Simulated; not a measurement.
LaGe₂Pt₂: ¹³⁹La nuclear quadrupole resonance

Cell: a Materials Project structure (computed, not necessarily an observed phase) whose atoms were relaxed with PBE, the cell held.

```
La Ge Pt
1.0
     9.84995    0.00000    0.00000
     0.00000    4.45844    0.00000
    -0.14435    0.00000    8.88445
La Ge Pt
4 8 8
Direct
  0.75635 0.74484 0.87134
  0.24365 0.24484 0.62866
  0.75635 0.75516 0.37134
  0.24365 0.25516 0.12866
  0.00016 0.75779 0.12532
  0.62142 0.19430 0.60911
  0.62142 0.30570 0.10911
  0.00016 0.74221 0.62532
  0.37858 0.80570 0.39089
  0.99984 0.25779 0.37468
  0.37858 0.69430 0.89089
  0.99984 0.24221 0.87468
  0.49963 0.68169 0.64051
  0.87523 0.25636 0.12272
  0.49963 0.81831 0.14051
  0.50037 0.18169 0.85949
  0.12477 0.75636 0.37728
  0.12477 0.74364 0.87728
  0.50037 0.31831 0.35949
  0.87523 0.24364 0.62272
```

Atom numbers follow the list; atoms alike are taken as one site, whose name carries the number of the first.

Level of theory: DFT, PBE, plane waves and PAW, with spin–orbit coupling, 420 eV cutoff, Γ-centred 4×8×4 k-points, Fermi–Dirac smearing 0.05 eV.

¹³⁹La: I = 7/2, Q = 206.0 mb (year-2017 value). Static lattice, zero field.

(1) At which frequencies do the ¹³⁹La NQR lines lie?

Answers

(1) For I = 7/2 and η = 0 the lines are |C_Q|/14 times 1, 2 and 3; η shifts the lowest up most. At large η the states mix, and weaker lines appear at sums of the main ones; lines under 5 % of the strongest are left out.

```
site       atoms  V_zz (10²¹ V/m²)  C_Q (MHz)     η  line frequencies (MHz)
  La  1, 2, 3, 4             -3.35      -16.7  0.69  2.17, 2.44, 3.40, 4.61
```

The run finds no gap above 0.1 eV (a metal, or nearly one), so the gradients can move by 10 % or more with the k-mesh.

Hardware: 4 threads of Intel Xeon 6975P-C (Granite Rapids) (x86_64; 16 cores open to the job, memory cap 8.0 GiB, no GPU), a shared host with a load of 0.4 a core. Wall time 14 min, CPU time 52 min, peak memory 7.4 GiB.
